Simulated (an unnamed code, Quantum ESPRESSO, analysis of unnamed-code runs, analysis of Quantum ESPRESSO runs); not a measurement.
# Sb on a Ga site in GaAs: charge-transition level, QE: PBE (Quantum ESPRESSO), part 3 of 4

Aim: the charge-transition level of the Sb on a Ga site in GaAs, to be set beside the measurement. Set-up: QE: PBE, GBRV 1.5 PBE, 32-site cell, PBE lattice, k: the single point 1/4 1/4 1/4 then 2x2x2 shifted, start relaxed with the unnamed code. The model is a cell of 32 host atoms with 1 Ga taken out and 1 Sb put in. The level is the Fermi energy at which two charge states have equal formation energy, after a correction for the images of the charge. Other potentials or another program check that the number doesn't hang on one set of files.

Quantum ESPRESSO 7.5; QE: PBE, GBRV 1.5 PBE, 32-site cell, PBE lattice, k: the single point 1/4 1/4 1/4 then 2x2x2 shifted, start relaxed with the unnamed code.

So far: The structure; Relaxation, charge +1; Single point, charge +1.

## 4. Relaxation, charge 0

Level of this step: Quantum ESPRESSO plane-wave DFT, PBE, GBRV 1.5 PBE potentials; relaxation of all atoms of a defect supercell (Quantum ESPRESSO).

pw.in

```
&CONTROL
  calculation = 'relax'
  prefix = 'pwscf'
  outdir = './tmp'
  pseudo_dir = './pseudo'
  tprnfor = .true.
  disk_io = 'low'
  nstep = 70
  forc_conv_thr = 0.00078
  etot_conv_thr = 0.0001
/
&SYSTEM
  ibrav = 0
  nat = 32
  ntyp = 3
  ecutwfc = 45
  ecutrho = 360
  nbnd = 194
  occupations = 'smearing'
  smearing = 'fd'
  degauss = 0.00073499
  nosym = .true.
/
&ELECTRONS
  conv_thr = 3d-08
  electron_maxstep = 100
  mixing_beta = 0.5
/
&IONS
  ion_dynamics = 'bfgs'
/
ATOMIC_SPECIES
Ga    69.7230 ga_pbe_v1.4.uspp.F.UPF
Sb   121.7600 sb_pbe_v1.4.uspp.F.UPF
As    74.9216 as_pbe_v1.uspp.F.UPF
CELL_PARAMETERS angstrom
  -5.7369015769    5.7369015769   -5.7369015769
   5.7369015769    5.7369015769    5.7369015769
   5.7369015769   -5.7369015769   -5.7369015769
ATOMIC_POSITIONS crystal
Ga    -0.0034950003   -0.0083558737   -0.0027293368
Ga    -0.0034580769    0.2472003713    0.7416789323
[... 3 atom lines left out ...]
Ga     0.2494978501    0.2446795181    0.5032359090
Sb     0.2495634387    0.5000833799    0.2501663529
Ga     0.2494891004    0.7532014734   -0.0053610971
[... 1 atom line left out ...]
Ga     0.5024992598    0.2445105216    0.2502236426
Ga     0.5024948069    0.5002145546   -0.0053006205
[... 4 atom lines left out ...]
Ga     0.7580674798    0.7558028703    0.5058390518
[... 2 atom lines left out ...]
As    -0.0252323081    0.5002127712    0.2502422197
[... 2 atom lines left out ...]
As     0.2495321558    0.2251964318    0.2502387727
As     0.2494964745    0.5002276622   -0.0246948232
[... 4 atom lines left out ...]
As     0.5243303942    0.7750473356    0.5250646812
[... 3 atom lines left out ...]
As     0.7451062955    0.7515065888    0.2502558384
K_POINTS crystal
1
0.25 0.25 0.25 1.0
```

On the command line:

```
$ OMP_NUM_THREADS=1 mpirun -n 8 pw.x -in pw.in > pw.out
```

Log:

```text
[banner, memory and clock lines left out]
          URL

     one sub-group per band group will be used

     bravais-lattice index     =            0
     lattice parameter (alat)  =      18.7775  a.u.
     unit-cell volume          =    5096.6967 (a.u.)^3
     number of atoms/cell      =           32
     number of atomic types    =            3
     number of electrons       =       380.00
     number of Kohn-Sham states=          194
     kinetic-energy cutoff     =      45.0000  Ry
     charge density cutoff     =     360.0000  Ry
     scf convergence threshold =      3.0E-08
     mixing beta               =       0.5000
     number of iterations used =            8  plain     mixing
     energy convergence thresh.=      1.0E-04
     force convergence thresh. =      7.8E-04
     Exchange-correlation= SLA  PW   PBE  PBE
                           (   1   4   3   4   0   0   0)
     nstep                     =           70

     celldm(1)=  18.777462  celldm(2)=   0.000000  celldm(3)=   0.000000
     celldm(4)=   0.000000  celldm(5)=   0.000000  celldm(6)=   0.000000

     crystal axes: (cart. coord. in units of alat)
               a(1) = (  -0.577350   0.577350  -0.577350 )
               a(2) = (   0.577350   0.577350   0.577350 )
               a(3) = (   0.577350  -0.577350  -0.577350 )

     reciprocal axes: (cart. coord. in units 2 pi/alat)
               b(1) = (  0.000000  0.866025 -0.866025 )
               b(2) = (  0.866025  0.866025 -0.000000 )
               b(3) = (  0.866025  0.000000 -0.866025 )

     PseudoPot. # 1 for Ga read from file:
     ga_pbe_v1.4.uspp.F.UPF
     Pseudo is Ultrasoft + core correction, Zval = 19.0
     Generated by new atomic code, or converted to UPF format
     Using radial grid of  871 points,  6 beta functions with:
                l(1) =   0
                l(2) =   0
                l(3) =   1
                l(4) =   1
                l(5) =   2
                l(6) =   2
     Q(r) pseudized with  8 coefficients,  rinner =    1.250   1.250   1.250
                                                       1.250   1.250

     PseudoPot. # 2 for Sb read from file:
     sb_pbe_v1.4.uspp.F.UPF
     Pseudo is Ultrasoft + core correction, Zval = 15.0
     Generated by new atomic code, or converted to UPF format
     Using radial grid of  891 points,  6 beta functions with:
                l(1) =   0
                l(2) =   0
                l(3) =   1
                l(4) =   1
                l(5) =   2
                l(6) =   2
     Q(r) pseudized with  8 coefficients,  rinner =    1.350   1.350   1.350
                                                       1.350   1.350

     PseudoPot. # 3 for As read from file:
     as_pbe_v1.uspp.F.UPF
     Pseudo is Ultrasoft + core correction, Zval =  5.0
     Generated by new atomic code, or converted to UPF format
     Using radial grid of  875 points,  6 beta functions with:
                l(1) =   0
                l(2) =   0
                l(3) =   1
                l(4) =   1
                l(5) =   2
                l(6) =   2
     Q(r) pseudized with  8 coefficients,  rinner =    1.300   1.300   1.300
                                                       1.300   1.300

     atomic species   valence    mass     pseudopotential
     Ga               19.00    69.72300     Ga( 1.00)
     Sb               15.00   121.76000     Sb( 1.00)
     As                5.00    74.92160     As( 1.00)

     No symmetry found

   Cartesian axes

     site n.     atom                  positions (alat units)
         1        Ga     tau(   1) = (  -0.0043822  -0.0052663  -0.0012306  )
         2        Ga     tau(   2) = (   0.5729263  -0.2874839  -0.2834908  )
         3        Ga     tau(   3) = (   0.5828145  -0.0052394   0.0017861  )
         4        Ga     tau(   4) = (   0.5827735   0.2869270   0.2938144  )
         5        Ga     tau(   5) = (   0.2891769  -0.2889568  -0.5770895  )
         6        Ga     tau(   6) = (   0.2877615  -0.0052300  -0.2933253  )
         7        Sb     tau(   7) = (   0.2890714   0.2883752   0.0002041  )
         8        Ga     tau(   8) = (   0.2877232   0.5819989   0.2939137  )
         9        Ga     tau(   9) = (   0.0054754   0.0046385  -0.5785831  )
        10        Ga     tau(  10) = (  -0.0044832   0.2868196  -0.2934166  )
        11        Ga     tau(  11) = (  -0.0043768   0.5819748   0.0017438  )
        12        Ga     tau(  12) = (   0.5828097   0.2898561  -0.2933237  )
        13        Ga     tau(  13) = (  -0.2882576   0.2883827  -0.5771191  )
        14        Ga     tau(  14) = (  -0.2866035   0.5721516  -0.2834499  )
        15        Ga     tau(  15) = (   0.2891809   0.2883702  -0.5770911  )
        16        Ga     tau(  16) = (   0.2907388   0.5819871  -0.2933538  )
        17        As     tau(  17) = (   0.4353696  -0.4299390  -0.4361544  )
        18        As     tau(  18) = (   0.4301765  -0.1428469  -0.1406831  )
        19        As     tau(  19) = (   0.4478433   0.1297527   0.1588884  )
        20        As     tau(  20) = (   0.4301664   0.4293423   0.4314805  )
        21        As     tau(  21) = (   0.1430857  -0.1479529  -0.4361067  )
        22        As     tau(  22) = (   0.1304252   0.1296093  -0.1585257  )
        23        As     tau(  23) = (   0.1305022   0.4471110   0.1590173  )
        24        As     tau(  24) = (   0.7204005   0.1474019  -0.1406843  )
        25        As     tau(  25) = (  -0.1472696   0.1422008  -0.4361937  )
        26        As     tau(  26) = (  -0.1419738   0.4293222  -0.1407089  )
        27        As     tau(  27) = (   0.4302027   0.1473937  -0.4309566  )
        28        As     tau(  28) = (   0.4478977   0.4470498  -0.1583947  )
        29        As     tau(  29) = (  -0.4291225   0.4345450  -0.4360588  )
        30        As     tau(  30) = (   0.1482294   0.1474222  -0.7232509  )
        31        As     tau(  31) = (   0.1482265   0.4293266  -0.4309058  )
        32        As     tau(  32) = (   0.1481805   0.7195846  -0.1407901  )

     number of k points=     1  Fermi-Dirac smearing, width (Ry)=  0.0007
                       cart. coord. in units 2pi/alat
        k(    1) = (   0.4330127   0.4330127  -0.4330127), wk =   2.0000000

     Dense  grid:   588361 G-vectors     FFT dimensions: ( 120, 120, 120)

     Smooth grid:   207819 G-vectors     FFT dimensions: (  81,  81,  81)

     Initial potential from superposition of free atoms

     starting charge     363.9960, renormalised to     380.0000
     Starting wfcs are  253 randomized atomic wfcs

     Self-consistent Calculation

[...]
Davidson diagonalization with overlap
     ethr =  1.35E-06,  avg # of iterations =  5.0

     total energy              =   -7059.93857893 Ry
     estimated scf accuracy    <       0.00040270 Ry

     iteration #  9     ecut=    45.00 Ry     beta= 0.50
     Davidson diagonalization with overlap
     ethr =  1.06E-07,  avg # of iterations =  5.0

     total energy              =   -7059.93875552 Ry
     estimated scf accuracy    <       0.00004573 Ry

     iteration # 10     ecut=    45.00 Ry     beta= 0.50
     Davidson diagonalization with overlap
     ethr =  1.20E-08,  avg # of iterations =  4.0

     total energy              =   -7059.93876222 Ry
     estimated scf accuracy    <       0.00000955 Ry

     iteration # 11     ecut=    45.00 Ry     beta= 0.50
     Davidson diagonalization with overlap
     ethr =  2.51E-09,  avg # of iterations =  5.0

     total energy              =   -7059.93876600 Ry
     estimated scf accuracy    <       0.00000080 Ry

     iteration # 12     ecut=    45.00 Ry     beta= 0.50
     Davidson diagonalization with overlap
     ethr =  2.10E-10,  avg # of iterations =  5.0

     total energy              =   -7059.93876632 Ry
     estimated scf accuracy    <       0.00000021 Ry

     iteration # 13     ecut=    45.00 Ry     beta= 0.50
     Davidson diagonalization with overlap
     ethr =  5.62E-11,  avg # of iterations =  5.0

     End of self-consistent calculation

          k = 0.4330 0.4330-0.4330 ( 25972 PWs)   bands (ev):

   -87.3440 -87.3439 -87.3439 -87.3439 -87.3438 -87.3438 -87.3437 -87.3437
   -87.3437 -87.3436 -87.3436 -87.3435 -87.3400 -87.3399 -87.3399 -87.3398
   -87.3397 -87.3397 -87.3397 -87.3397 -87.3396 -87.3395 -87.3395 -87.3394
   -87.3314 -87.3313 -87.3313 -87.3312 -87.3311 -87.3311 -87.3311 -87.3310
   -87.3310 -87.3309 -87.3309 -87.3308 -87.2761 -87.2760 -87.2760 -87.2760
   -87.2759 -87.2759 -87.2567 -87.2566 -87.2566 -21.9627 -21.9626 -21.9625
   -21.9539 -21.9539  -7.8343  -7.8211  -7.8211  -7.8211  -7.8170  -7.8170
    -7.8168  -7.8167  -7.8167  -7.8158  -7.8158  -7.8158  -7.7773  -7.7750
    -7.7750  -7.7750  -7.7371  -7.7370  -7.7370  -7.7351  -7.7350  -7.7350
    -7.7344  -7.7344  -7.7255  -7.7255  -7.7224  -7.7223  -7.7223  -7.7177
    -7.7177  -7.7177  -7.7160  -7.7149  -7.7149  -7.7149  -7.6933  -7.6903
    -7.6903  -7.6902  -7.6895  -7.6895  -7.6887  -7.6886  -7.6886  -7.6879
    -7.6878  -7.6877  -7.6832  -7.6832  -7.6806  -7.6805  -7.6805  -7.6762
    -7.6761  -7.6761  -7.6761  -7.6760  -7.6760  -7.6758  -7.6737  -7.6666
    -7.6666  -7.6660  -7.6660  -7.6659  -7.6637  -7.6636  -7.6636  -7.6250
    -7.6250  -7.6249  -7.6045  -7.6045  -7.6044  -5.0231  -4.8913  -4.8912
    -4.8911  -3.7384  -3.6714  -3.6713  -3.6712  -3.5847  -3.5846  -3.5667
    -3.5666  -3.5665  -3.5646  -3.5644  -3.5641  -1.2048   0.7444   0.7446
     0.7447   0.7485   0.7486   0.7905   0.7907   0.7910   0.8669   0.8671
     0.8674   2.6422   2.8512   2.8515   2.8516   3.5719   3.5720   3.5722
     3.7491   3.7846   3.7847   3.7849   3.8740   3.8741   3.8742   3.8846
     3.8847   4.8301   4.8302   4.8304   4.9400   4.9409   4.9410   4.9417
     4.9419   4.9420   5.0730   5.0731   5.0732   6.2057   6.2059   6.2060
     6.2577   6.2577   6.2893   6.2894   6.2895   7.4199   8.1731   8.1732
     8.1734   8.6189

     the Fermi energy is     7.7798 ev

!    total energy              =   -7059.93876637 Ry
     estimated scf accuracy    <          7.9E-09 Ry
     smearing contrib. (-TS)   =      -0.00000000 Ry
     internal energy E=F+TS    =   -7059.93876637 Ry

     The total energy is F=E-TS. E is the sum of the following terms:
     one-electron contribution =   -6288.98024976 Ry
     hartree contribution      =    3270.01916075 Ry
     xc contribution           =   -1277.68088519 Ry
     ewald contribution        =   -2763.29679217 Ry

     convergence has been achieved in  13 iterations

     Forces acting on atoms (cartesian axes, Ry/au):

     atom    1 type  1   force =    -0.00009653   -0.00005618    0.00009601
     atom    2 type  1   force =    -0.00008147   -0.00008551    0.00006543
     atom    3 type  1   force =     0.00005009   -0.00004769   -0.00011109
     atom    4 type  1   force =     0.00010734    0.00012025    0.00002581
     atom    5 type  1   force =     0.00000571    0.00001128    0.00001384
     atom    6 type  1   force =     0.00010625   -0.00007484   -0.00007257
     atom    7 type  2   force =     0.00005796    0.00001658    0.00002289
     atom    8 type  1   force =     0.00011963    0.00006963    0.00000964
     atom    9 type  1   force =     0.00005181    0.00007732    0.00009816
     atom   10 type  1   force =    -0.00005262    0.00013963   -0.00005941
     atom   11 type  1   force =    -0.00007082    0.00006915   -0.00011529
     atom   12 type  1   force =     0.00007738   -0.00011921   -0.00005801
     atom   13 type  1   force =     0.00003133    0.00001303   -0.00001079
     atom   14 type  1   force =    -0.00012635   -0.00011256    0.00003473
     atom   15 type  1   force =     0.00000276   -0.00003381    0.00005347
     atom   16 type  1   force =    -0.00015566    0.00008229   -0.00005397
[...]
atom   25 type  3   force =     0.00005264   -0.00006692    0.00003105
     atom   26 type  3   force =     0.00007224    0.00000041    0.00000156
     atom   27 type  3   force =    -0.00006263    0.00005268    0.00009245
     atom   28 type  3   force =     0.00002908    0.00004153   -0.00005535
     atom   29 type  3   force =     0.00003939    0.00007893   -0.00004717
     atom   30 type  3   force =    -0.00000983   -0.00002752   -0.00007612
     atom   31 type  3   force =     0.00001281    0.00000576    0.00007266
     atom   32 type  3   force =     0.00004441   -0.00010331    0.00006349

     Total force =     0.000656     Total SCF correction =     0.000245
     SCF correction compared to forces is large: reduce conv_thr to get better values

     BFGS Geometry Optimization
     Energy error            =      4.3E-07 Ry
     Gradient error          =      1.6E-04 Ry/Bohr

     bfgs converged in   1 scf cycles and   0 bfgs steps
     (criteria: energy <  1.0E-04 Ry, force <  7.8E-04 Ry/Bohr)

     End of BFGS Geometry Optimization

     Final energy             =   -7059.9387663726 Ry
Begin final coordinates

ATOMIC_POSITIONS (crystal)
Ga              -0.0034950003       -0.0083558737       -0.0027293368
Ga              -0.0034580769        0.2472003713        0.7416789323
Ga              -0.0060842577        0.5001947001        0.5031853979
Ga              -0.0059646910        0.7531827232        0.2502458916
Ga               0.2495302447        0.0001906676        0.7502087211
Ga               0.2494978501        0.2446795181        0.5032359090
Sb               0.2495634387        0.5000833799        0.2501663529
Ga               0.2494891004        0.7532014734       -0.0053610971
Ga               0.5050846906        0.0087589374        0.5058094864
Ga               0.5024992598        0.2445105216        0.2502236426
Ga               0.5024948069        0.5002145546       -0.0053006205
Ga               0.5050485306        0.7557507655        0.7587537967
Ga               0.7495465299        0.0001083664        0.2501613997
Ga               0.7409726438        0.2472919237       -0.0027311543
Ga               0.7495114633        0.5001739227        0.7502135955
Ga               0.7580674798        0.7558028703        0.5058390518
[...]
As               0.5009042992       -0.0043897059        0.2502156336
As               0.4936614833        0.2488510386       -0.0010954275
As               0.5008660840        0.5002131207        0.7457858424
As               0.5243303942        0.7750473356        0.5250646812
As               0.7539649860        0.0046959752        0.0060069627
As               0.7540250385        0.2560418116        0.7547241105
As               0.7449830878        0.5001755884        0.5015432688
As               0.7451062955        0.7515065888        0.2502558384
End final coordinates
```

Hardly anything moved in the relaxation; the energy changed by under 0.2 meV an atom.

Neighbours of Sb7 at the end:

| atom | distance (Å) |
| --- | --- |
| As19 | 2.731 |
| As28 | 2.731 |
| As23 | 2.731 |
| As22 | 2.732 |
| Ga11 | 4.125 |
| Ga1 | 4.125 |
| Ga6 | 4.125 |
| Ga2 | 4.125 |
| Ga16 | 4.126 |
| Ga10 | 4.126 |
| Ga12 | 4.126 |
| Ga14 | 4.126 |
| Ga4 | 4.127 |
| Ga8 | 4.127 |
| Ga3 | 4.127 |
| Ga9 | 4.127 |

(Continued in part 4 of 4.)

[Logs are printed without paths, hosts, clocks, repeated set-up lines and the standing remarks that a program may print on its own settings, such as how far it seeks lower states.]

[Hosts, paths, dates, database ids (printed as entryN), source tags and the programs' standing remarks are cut or masked in the printed files.]

[For some hosts the program warned that the k-mesh of the response run may be too coarse for force constants and the static dielectric constant; such warnings are not shown here.]
